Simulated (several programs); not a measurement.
**ZnBr2 (fluorite) from semi-empirical methods to plane-wave DFT**

Fluorite ZnBr2, relaxed with r2SCAN in the unnamed code, was computed with several methods. It is cubic, Fm-3m (No. 225); a = 6.692 Å in the conventional setting, 24.97 Å³ an atom. Zn is surrounded by 8 Br at 2.90 Å; Br is surrounded by 4 Zn at 2.90 Å. Simulation only: spin-unpolarised, and no claim that this is the phase found in nature.

```
CELL_PARAMETERS angstrom
0.00000 3.34598 3.34598
3.34598 0.00000 3.34598
3.34598 3.34598 0.00000
ATOMIC_POSITIONS crystal
Zn 0.00000 0.00000 0.00000
Br 0.25000 0.25000 0.25000
Br 0.75000 0.75000 0.75000
```

Gaps and times are for a single point on this cell; volume and bulk modulus come from each method's own relaxation or energy curve at fixed shape. Times are rough, from shared hosts (Arm Neoverse V1), and each method has its own mesh and cell size. A star marks a curve whose lowest point is an end point. PM6 (MOPAC), PM7 (MOPAC), GFN1-xTB (tblite), GFN2-xTB (tblite) treat a cluster of cells at its zone centre, which samples few k points: where these miss a band edge, the gap comes out too large for that reason alone. Gaps from k meshes are read at a limited set of points (mesh, symmetry points, PBE's band edges), so each method's own least gap may be somewhat smaller. xTB and the PM methods were fitted mostly to molecules, and can miss a solid's gap by electronvolts. Minimal bases can be far off for gaps. Times of the plane-wave ladder aren't listed, since it ran on unlike processors and cards. d marks a direct gap, i an indirect one (no mark: not told apart), a dash a value that wasn't computed or didn't pass its checks.

```json
{"method": "PBEsol", "kind": "semilocal", "gap (eV)": "–", "own volume (Å³/atom)": "24.21", "bulk modulus (GPa)": "–", "atoms computed": "3", "processor time": "–"}
{"method": "light PBE (260 eV and a coarse mesh)", "kind": "light plane-wave", "gap (eV)": "overlap 0.31", "own volume (Å³/atom)": "–", "bulk modulus (GPa)": "–", "atoms computed": "3", "processor time": "0.88 s"}
{"method": "LDA", "kind": "semilocal", "gap (eV)": "overlap 0.64", "own volume (Å³/atom)": "23.29", "bulk modulus (GPa)": "–", "atoms computed": "3", "processor time": "–"}
{"method": "PBE", "kind": "semilocal", "gap (eV)": "overlap 0.38", "own volume (Å³/atom)": "25.73", "bulk modulus (GPa)": "41", "atoms computed": "3", "processor time": "–"}
{"method": "PBE/single zeta (GPAW)", "kind": "small basis", "gap (eV)": "overlap 0.49", "own volume (Å³/atom)": "–", "bulk modulus (GPa)": "–", "atoms computed": "3", "processor time": "–"}
{"method": "GFN1-xTB (tblite)", "kind": "tight binding", "gap (eV)": "0", "own volume (Å³/atom)": "27.07", "bulk modulus (GPa)": "40", "atoms computed": "cluster", "processor time": "–"}
{"method": "r2SCAN", "kind": "semilocal", "gap (eV)": "0.19 i", "own volume (Å³/atom)": "24.97", "bulk modulus (GPa)": "48", "atoms computed": "3", "processor time": "–"}
{"method": "GFN2-xTB (tblite)", "kind": "tight binding", "gap (eV)": "2.22", "own volume (Å³/atom)": "26.95", "bulk modulus (GPa)": "43", "atoms computed": "cluster", "processor time": "–"}
{"method": "PBE/SZV (CP2K)", "kind": "small basis", "gap (eV)": "overlap 0.53", "own volume (Å³/atom)": "27.76*", "bulk modulus (GPa)": "40*", "atoms computed": "3", "processor time": "–"}
{"method": "PBE+SOC", "kind": "semilocal", "gap (eV)": "overlap 0.37", "own volume (Å³/atom)": "–", "bulk modulus (GPa)": "–", "atoms computed": "3", "processor time": "–"}
{"method": "PM7 (MOPAC)", "kind": "semi-empirical", "gap (eV)": "2.80", "own volume (Å³/atom)": "–", "bulk modulus (GPa)": "–", "atoms computed": "cluster", "processor time": "–"}
{"method": "PM6 (MOPAC)", "kind": "semi-empirical", "gap (eV)": "0", "own volume (Å³/atom)": "–", "bulk modulus (GPa)": "–", "atoms computed": "cluster", "processor time": "–"}
{"method": "PBE/DZVP (CP2K)", "kind": "small basis", "gap (eV)": "overlap 0.26", "own volume (Å³/atom)": "26.05", "bulk modulus (GPa)": "40", "atoms computed": "3", "processor time": "–"}
{"method": "PBE0", "kind": "hybrid", "gap (eV)": "1.33 i", "own volume (Å³/atom)": "–", "bulk modulus (GPa)": "–", "atoms computed": "3", "processor time": "–"}
{"method": "HSE06", "kind": "hybrid", "gap (eV)": "0.69 i", "own volume (Å³/atom)": "25.01", "bulk modulus (GPa)": "–", "atoms computed": "3", "processor time": "–"}
{"method": "HSE06+SOC", "kind": "hybrid", "gap (eV)": "0.69 i", "own volume (Å³/atom)": "–", "bulk modulus (GPa)": "–", "atoms computed": "3", "processor time": "–"}
```

Against HSE06 (0.69 eV) and with closed or daggered gaps left aside, the nearest gap at the points sampled is that of HSE06+SOC (0.00 eV) and the farthest that of PM7 (MOPAC) (+2.11 eV). HSE06 is only a yardstick of convenience, and nearness to it can be luck.

Volumes against r2SCAN's: PBEsol -3.1 %, LDA -6.7 %, PBE +3.0 %, GFN1-xTB (tblite) +8.4 %, GFN2-xTB (tblite) +7.9 %, PBE/DZVP (CP2K) +4.3 %, HSE06 +0.1 %.

With PBE the bands overlap or touch, or nearly. Semilocal functionals can close a real gap, so this doesn't show a metal; small gaps of other methods may in turn close between the points read or with spin-orbit coupling, and the solid may be a semimetal.

Only the rows marked +SOC include spin-orbit coupling.
